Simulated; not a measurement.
Two states of FeO

```
Fe O
1.0
     4.36496    2.18248    2.18248
     2.18248    4.36496    2.18248
     2.18248    2.18248    4.36496
Fe O
2 2
Direct
  0.00000 0.00000 0.00000
  0.50000 0.50000 0.50000
  0.25000 0.25000 0.25000
  0.75000 0.75000 0.75000
```

Level: PBEsol, with U_eff = 6.59 eV on Fe d (all-electron-ortho-atomic projectors); 420 eV; 7×7×7 Γ-centred mesh; gaussian occupations (width 0.079 eV); the program, fixed geometry.

State A: Fe1 up, Fe2 down (collinear spin). State B: Fe1 up, Fe2 up (collinear spin).

Q: Which state is lower, and how do they differ?

A: State A is lower by 12.4 meV an atom at zero smearing.

```tsv
state	free energy (meV/atom)	largest moment in a small sphere (μB)	net moment (μB/cell)	gap on mesh (eV)	pressure (GPa)	largest force (eV/Å)
A	0.0	3.49	0.00	2.28	0.0	0.40
B	12.4	3.53	8.00	1.02	1.1	0.29
```

Origin: a known structure type with other elements, at an estimated volume, so it need not be a known compound. Caveats: gaps of Fe, Co and Ni magnets come out low on these datasets; the state breaks the symmetry of the cell; an odd or shifted mesh can miss the band edges, so this level's true gap may be smaller.

Cost: of two timed runs behind this (inputs of 4 atoms), the shorter needed 98 s of wall time and the longer 1.7 min, on one thread (processor not recorded). The program was a development build.
